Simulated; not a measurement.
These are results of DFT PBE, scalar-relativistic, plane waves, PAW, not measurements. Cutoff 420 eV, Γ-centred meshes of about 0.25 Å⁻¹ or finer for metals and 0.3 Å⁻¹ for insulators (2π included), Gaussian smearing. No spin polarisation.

Structures of Sn2C3, relaxed with PBE:

#1. Space group P-3m1 (No. 164), trigonal, a = 4.240 Å, c = 14.403 Å. Sn on its first site is surrounded by 3 Sn at 3.09 Å; Sn on its second site has 6 Sn at 3.09–3.14 Å; C is surrounded by 3 C at 1.41 Å.

#2. Space group Pnnm (No. 58), orthorhombic, a = 5.429 Å, b = 9.164 Å, c = 3.618 Å. Sn is surrounded by 3 C at 2.32–2.40 Å; C on a site of symmetry 2/m is surrounded by 2 C at 1.33 Å; C on a site of symmetry m is surrounded by 1 C at 1.33 Å and 3 Sn at 2.32–2.40 Å.

With PBE the energies per atom relative to #1 are: #2 +727 meV.

Question: What do the differences become with r2SCAN (500 eV) at these PBE geometries?

Answer: The order stays #1 < #2.

| cell | group | coarse PBE screen (meV/atom, to 10) | PBE, fine mesh (meV/atom) | r2SCAN at the PBE cell (meV/atom) | r2SCAN pressure (GPa) | gap PBE (eV) | gap r2SCAN (eV) |
| --- | --- | --- | --- | --- | --- | --- | --- |
| #1 | P-3m1 | 0 | 0 | 0 | -1.7 | 0.00 | 0.00 |
| #2 | Pnnm | 700 | 727 | 707 | -2.3 | 0.00 | 0.00 |

Energies count from #1, gaps are read on the mesh, and pressure is positive in compression.

Even the lowest cell shown lies +0.15 eV/atom against the elements' standard structures at this level. No dispersion correction is applied, so the spacing and binding between layers, chains or molecules are poorly described (P-3m1), and this can change margins and order among such cells. With atoms moved at random, #1 came back. #2 had no clear such test and can be a saddle point.

Wall times with 10 atoms in the input, where recorded: r2SCAN single point (2 runs), 2 to 3.1 min each; PBE cell relaxation (2 runs), 8.8 to 18 min each. They ran on one thread of Intel Xeon at 2.5 GHz (Skylake/Cascade Lake). Launch command: `dft run input.yaml --threads 1 --pin off --max-ram 2560MiB --backend cpu --events-out ev --progress --plain --runs-dir out`. Each time covers all that its run computed. The hosts were shared, so the times are rough. The program was a development build.
